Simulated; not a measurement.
Method: DFT PBE, scalar-relativistic, plane waves, PAW. All cells share a 420 eV cutoff and Γ-centred k meshes spaced about 0.3 Å⁻¹ or finer (0.25 for metals, 2π included). No spin polarisation in the final relaxations.

Temperature and zero-point effects are left out. All come from trial cells, and lower structures may exist.

Task: Which of these relaxed structures of Ti₂GeS₃ is the lowest in energy?
A.

```cif
data_structure
_symmetry_space_group_name_H-M 'P-3m1'
_symmetry_Int_Tables_number 164
_cell_length_a 3.4141
_cell_length_b 3.4141
_cell_length_c 10.7092
_cell_angle_alpha 90.000
_cell_angle_beta 90.000
_cell_angle_gamma 120.000
_cell_volume 108.10
loop_
_atom_site_label
_atom_site_type_symbol
_atom_site_symmetry_multiplicity
_atom_site_Wyckoff_symbol
_atom_site_fract_x
_atom_site_fract_y
_atom_site_fract_z
_atom_site_occupancy
Ti1 Ti 2 d 0.66667 0.33333 0.62927 1
Ge1 Ge 1 a 0.00000 0.00000 0.00000 1
S1 S 2 d 0.33333 0.66667 0.76837 1
S2 S 1 b 0.00000 0.00000 0.50000 1
```

B.

```cif
data_structure
_symmetry_space_group_name_H-M 'P-6m2'
_symmetry_Int_Tables_number 187
_cell_length_a 3.3232
_cell_length_b 3.3232
_cell_length_c 10.4002
_cell_angle_alpha 90.000
_cell_angle_beta 90.000
_cell_angle_gamma 120.000
_cell_volume 99.47
loop_
_atom_site_label
_atom_site_type_symbol
_atom_site_symmetry_multiplicity
_atom_site_Wyckoff_symbol
_atom_site_fract_x
_atom_site_fract_y
_atom_site_fract_z
_atom_site_occupancy
Ti1 Ti 2 g 0.00000 0.00000 0.34344 1
Ge1 Ge 1 a 0.00000 0.00000 0.00000 1
S1 S 2 i 0.66667 0.33333 0.19875 1
S2 S 1 f 0.66667 0.33333 0.50000 1
```

C.

```cif
data_structure
_symmetry_space_group_name_H-M 'P6_3/mmc'
_symmetry_Int_Tables_number 194
_cell_length_a 3.3394
_cell_length_b 3.3394
_cell_length_c 21.1493
_cell_angle_alpha 90.000
_cell_angle_beta 90.000
_cell_angle_gamma 120.000
_cell_volume 204.25
loop_
_atom_site_label
_atom_site_type_symbol
_atom_site_symmetry_multiplicity
_atom_site_Wyckoff_symbol
_atom_site_fract_x
_atom_site_fract_y
_atom_site_fract_z
_atom_site_occupancy
Ti1 Ti 4 e 0.00000 0.00000 0.32576 1
Ge1 Ge 2 a 0.00000 0.00000 0.00000 1
S1 S 2 d 0.66667 0.33333 0.25000 1
S2 S 4 f 0.33333 0.66667 0.10478 1
```

Result: B. It has Ti and Ge ordered on tungsten carbide sites, space group P-6m2 (No. 187); the next, C, with space group P6_3/mmc (No. 194), lies 27 meV/atom higher. Counting Ge or S atoms around Ti (for each partner element, those within 1.25 times its shortest distance or 1.15 times the sum of covalent radii, where it is the nearest in units of that sum or under 1.3; a plus sign parts groups by distance over the sum of covalent radii), the lowest has Ti 6+1 and the next has Ti 6.

No dispersion correction is applied, so the spacing and binding between layers, chains or molecules are poorly described (P6_3/mmc, P-3m1), and this can change margins and order among such cells. With atoms moved at random, P6_3/mmc (by 63 meV/atom) fell into a lower structure. Without a clear test, and held by symmetry: P-6m2 and P-3m1.

Some candidate types were left out of the draw beforehand, so a known form may be missing.

Time and hardware: 6 of the runs behind this (PBE cell relaxation; inputs of 6 to 12 atoms) took 33 s to 3.7 min of wall time each (median 82 s), on one thread of AMD EPYC 7R43 (Zen 3). Launch command: `dft run input.yaml --threads 1 --pin off --max-ram 2560MiB --backend cpu --events-out ev --progress --plain --runs-dir out`. The hosts were shared with other jobs. The program was a development build.
